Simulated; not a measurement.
This input for GdBr₃ in the ReO3-type structure was spoiled on purpose:

```yaml
crystal:
  lattice:
    - [5.6530932818, 0.0, 0.0]
    - [0.0, 5.6530932818, 0.0]
    - [0.0, 0.0, 5.6530932818]
  atoms:
    - { symbol: Gd, position: [0.0, 0.0, 0.0], spin: 7.0 }
    - { symbol: Br, position: [0.5, 0.0, 0.0] }
    - { symbol: Br, position: [0.0, 0.0, 0.5] }
    - { symbol: Br, position: [0.0, 0.5, 0.0] }
basis:
  ecutwfc: 420
  ecutrho_ratio: 4
kpoints:
  mp_grid: { grid: [6, 6, 6] }
hamiltonian:
  xc: pbe
scf:
  occupations: { method: gaussian, width: 0.05 }
  max_iter: "yes please"
output:
  forces: true
  stress: true
magnetization:
  spin_polarized: true
```

Launched as:
```sh
dft run input.yaml --threads 2 --pin off --max-ram 2662MiB --backend cpu --events-out ev --progress --plain --runs-dir out
```

**Question.** What is wrong with it?

**Answer.** A value of the wrong type. Against the sound input: scf.max_iter: "yes please".

What the program printed:

```
Error: YAML parse error: error: line 20 column 13: invalid u64
  --> <input>:20:13
   |
```

The input was refused before any iteration. Run time: 0.02 s on 2 threads of Arm Neoverse V2, on a shared host, peak memory 0.022 GiB. The run before the change (PBE, 420 eV, 6×6×6 mesh) gave:

```tsv
run	P (GPa)	gap on the mesh (eV)	cell moment (μB)	largest force component (eV/Å)
sound	0.0	1.69	7.00	0.000
```

The two runs also differ in their start: the sound one had the moments 7.58, 0.00, 0.00, 0.00 μB typed, and went on from the state of an earlier run.

The start was a prototype's sites filled with these elements. The Crystallography Open Database lists the compound in space group C2/m, so this is a trial structure. The ideal cubic cell shuts out tilts of the octahedra, which such structures often take.

Of that run: Semilocal functionals without a U place occupied f levels too high and empty ones too low, so gaps that touch them come out too small. The program warned that the potential is rough where the density is thin (voids or gaps), so long spacings are poorly fixed. The moments were started parallel, and the real magnetic order may be another.
